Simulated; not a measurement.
Level of theory: DFT PBE, scalar-relativistic, plane waves, PAW. Settings: cutoff 420 eV, Γ-centred meshes spaced at most about 0.3 Å⁻¹, and about 0.25 Å⁻¹ or finer for metals (2π included), Gaussian smearing. No spin polarisation.

Each guess is relaxed in cell and atoms at zero pressure, on a coarse mesh first where it starts far from rest and then on a converged one. The steps can't lower the symmetry of the start, but it can rise. Energies are static (0 K, no zero-point motion).

Two unrelaxed guesses for SnGeTe2:

A.

```cif
data_structure
_symmetry_space_group_name_H-M 'Pm'
_symmetry_Int_Tables_number 6
_cell_length_a 4.4633
_cell_length_b 4.2465
_cell_length_c 6.1607
_cell_angle_alpha 90.000
_cell_angle_beta 93.936
_cell_angle_gamma 90.000
_cell_volume 116.49
loop_
_atom_site_label
_atom_site_type_symbol
_atom_site_symmetry_multiplicity
_atom_site_Wyckoff_symbol
_atom_site_fract_x
_atom_site_fract_y
_atom_site_fract_z
_atom_site_occupancy
Sn1 Sn 1 b 0.48445 0.50000 0.50778 1
Ge1 Ge 1 a 0.98445 0.00000 0.00778 1
Te1 Te 1 a 0.05755 0.00000 0.47122 1
Te2 Te 1 b 0.55755 0.50000 0.97122 1
```

B.

```cif
data_structure
_symmetry_space_group_name_H-M 'P4/mmm'
_symmetry_Int_Tables_number 123
_cell_length_a 4.3510
_cell_length_b 4.3510
_cell_length_c 6.1533
_cell_angle_alpha 90.000
_cell_angle_beta 90.000
_cell_angle_gamma 90.000
_cell_volume 116.49
loop_
_atom_site_label
_atom_site_type_symbol
_atom_site_symmetry_multiplicity
_atom_site_Wyckoff_symbol
_atom_site_fract_x
_atom_site_fract_y
_atom_site_fract_z
_atom_site_occupancy
Sn1 Sn 1 d 0.50000 0.50000 0.50000 1
Ge1 Ge 1 a 0.00000 0.00000 0.00000 1
Te1 Te 1 b 0.00000 0.00000 0.50000 1
Te2 Te 1 c 0.50000 0.50000 0.00000 1
```

Question: Which guess leads to the lower structure, and by how much?

Answer: A ends lower, by 22 meV/atom. A: Pm at 29.1 Å³/atom → Pm at 31.4 Å³/atom; B: P4/mmm at 29.1 Å³/atom → P4/mmm at 30.2 Å³/atom. Counting Te atoms around Ge and Sn (those within 1.25 times the shortest such distance or 1.15 times the sum of covalent radii, 1.27 where that leaves under three; a plus sign parts nearer from farther groups; the shortest distance is added where it exceeds 1.18 times the sum of covalent radii), the end of A has Sn 6, Ge 3+3 and the end of B has Sn 6, Ge 6 from 3.1 Å. End of A. Conventional cell: a = 4.543 Å, b = 4.374 Å, c = 6.318 Å, β = 92.3°. Around Sn lie 6 Te at 3.07–3.25 Å; around Ge lie 3 Te at 2.85–2.88 Å and 3 Te at 3.46–3.50 Å; Te on its first site is surrounded by 1 Ge at 2.85 Å, 4 Sn at 3.07–3.25 Å and 1 Ge at 3.50 Å; 1 more site not described. End of B. Conventional cell: a = 4.403 Å, c = 6.224 Å. Around Sn lie 6 Te at 3.11 Å; around Ge lie 6 Te at 3.11 Å; around Te on its first site lie 2 Ge at 3.11 Å and 4 Sn at 3.11 Å; 1 more site not described.

Cells without such a test can be saddle points. Shaken at random and relaxed again, the end of B falls into the end of A, 22 meV/atom lower, so it is a saddle point or a shallow minimum. Neither end is the lowest form computed: that has Sn and Ge ordered on rock salt sites, space group R3m (No. 160) and lies 8 meV/atom below the better end. The k mesh leaves some 4 meV/atom of noise in the energy of each metallic cell. Spin–orbit coupling, which can matter for Te, is left out. Some structure types and database cells were kept out of the candidates from the start, so a known form may be missing.
